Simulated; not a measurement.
Input

```yaml
crystal:
  lattice:
    - [5.0409233626, 0.0, 0.0]
    - [-2.5204616813, 4.3655676905, 0.0]
    - [0.0, 0.0, 8.2226985249]
  atoms:
    - { symbol: K, position: [0.3333333333, 0.6666666667, 0.25] }
    - { symbol: K, position: [0.6666666667, 0.3333333333, 0.75] }
hamiltonian:
  xc: rpbe
  pseudopotentials:
    kind: paw
    paw:
      K: "pseudopotentials/K.paw"
basis:
  ecutwfc: 420
  fft_grid_basis: typed
kpoints:
  mp_grid: { grid: [9, 9, 5], shift: [0, 0, 0] }
magnetization:
  spin_polarized: false
scf:
  occupations: { method: fermi_dirac, width: 0.1 }
  lower_state_search: "off"
output:
  stress: true
```

Output

```
Engine: dft, aarch64-unknown-linux-gnu
Pseudopotentials: kind: paw
Pseudopotential: K, paw, valence charge 9, recommended cutoff 420 eV (normal) 
Functional definition: RPBE
  parameter kappa = 0.804
  parameter beta = 0.06672455060314922
  exchange = rpbe_x(kappa = kappa, mu = beta*pi^2/3)
  correlation = pbe_c(beta = beta)
Crystal: 2 atoms, lattice volume = 180.953 Å³
Basis set: ecut = 420 eV, 3573 PW (Γ)
Bands: 13, of which v1, the nominal top of the filled ones, is band 9 counted from 1 (8 counted from 0)
Symmetry: 24 space group operations
Space group: P63/mmc (ITA 194), of the structure as read, at distance tolerance 5.7e-5 Å
k-points: 36 of 405
Non-local potential: K, projectors of the file, l = 0: 3, l = 1: 2, l = 2: 2
PAW form: soft (Blöchl's): semilocal exchange-correlation on the pseudo side does not see the compensation charge
PAW frozen core: K, regenerated for the run's functional, and the local potential with it (the file was generated under x = pbe(κ = 0.804, μ = 0.2195149727645171), c = pbe(β = 0.06672455060314922))
PAW one-centre angular grid: K, 110 points (default); XC on 64 Gauss nodes
Initial density: superposition of atomic densities (neutral atoms: chi_scale 0, normalization atom), corrected by the library's trained network
Initial wavefunctions: pseudopotential atomic-orbital guess
Functional: x = rpbe, c = pbe(β = 0.06672455060314922)
SCF iter   1: F=—  HF=-3084.179928 eV  |F-HF|=—  |Δ(HF+E_count)|=         —  Δρ=1.45e-3  dr2=1.87e-3  ethr=1.77e-3  ⟨swp⟩=6.4  Hψ=3210  notcnv=0
SCF iter   2: F=—  HF=-3084.180587 eV  |F-HF|=—  |Δ(HF+E_count)|=   6.60e-4  Δρ=8.00e-4  dr2=8.52e-4  ethr=1.04e-5  ⟨swp⟩=1.9  Hψ=842  notcnv=0
SCF iter   3: F=—  HF=-3084.181379 eV  |F-HF|=—  |Δ(HF+E_count)|=   7.92e-4  Δρ=1.50e-4  dr2=1.15e-4  ethr=4.74e-6  ⟨swp⟩=2.7  Hψ=799  notcnv=0
SCF iter   4: F=—  HF=-3084.181417 eV  |F-HF|=—  |Δ(HF+E_count)|=   3.83e-5  Δρ=8.05e-5  dr2=3.33e-5  ethr=6.39e-7  ⟨swp⟩=1.9  Hψ=553  notcnv=0
SCF iter   5: F=—  HF=-3084.181379 eV  |F-HF|=—  |Δ(HF+E_count)|=   3.78e-5  Δρ=3.25e-5  dr2=2.25e-6  ethr=1.85e-7  ⟨swp⟩=1.8  Hψ=505  notcnv=0
SCF iter   6: F=-3084.181381 eV  HF=-3084.181381 eV  |F-HF|=1.17e-7  |Δ(HF+E_count)|=   1.33e-6  Δρ=4.83e-6  dr2=6.27e-8  ethr=5.56e-10  ⟨swp⟩=3.0  Hψ=1787  notcnv=0
SCF 1 converged in 6 iterations: F = -3084.181381 eV  dr2 = 6.27e-8
SCF converged after 6 iterations
Free energy (F): -3084.181381 eV
Harris-Foulkes:  -3084.181381 eV  (|F-HF|=1.17e-7)
Internal energy: -3084.126757 eV  (E = F + TS)
E sigma→0 (E₀):  -3084.154069 eV
Entropy (-TS):   -0.054624 eV (-27.312 meV/atom)
Fermi energy:    1.122137 eV
--- Per-component energies (eV) ---
  E_band       = -300.470090
  E_kinetic    = 504.040666
  E_local      = -1598.837751  (includes V_loc(G=0)·N_el)
  E_nonlocal   = 23.895429
  E_hartree    = 576.563149
  E_xc         = -268.739268
  E_vxc        = -326.260418  (∫ρ·V_xc dr)
  E_paw        = -1570.571606  (= ΣΔE_a)
  E_vpaw       = -56.430734  (= ΣTr[D̂ρ^β])
  E_aug_tail   = -0.000007  (compensation charges beyond the density's cutoff)
  E_ewald      = -750.378759
  E_core_change = -0.098611  (= ΣΔE_core)
  E_smearing   = -0.054624  (= −TS)
  E_closure    = -0.000000  (closes the sum)
  Σ components = -3084.181381   (vs F -3084.181381, Δ=0.00e0)
--- Stress (GPa, compression-positive) ---
       -0.286980      -0.000000      -0.000000
       -0.000000      -0.286980      -0.000000
       -0.000000      -0.000000      -0.254752
  P = ⅓ Tr σ = -0.2762 GPa (-2.762 kbar)
```

Run time: the RPBE equation of state behind this (2 atoms in its input) took 1.7 s of wall time on 2 threads (processor not recorded). The program was a development build.
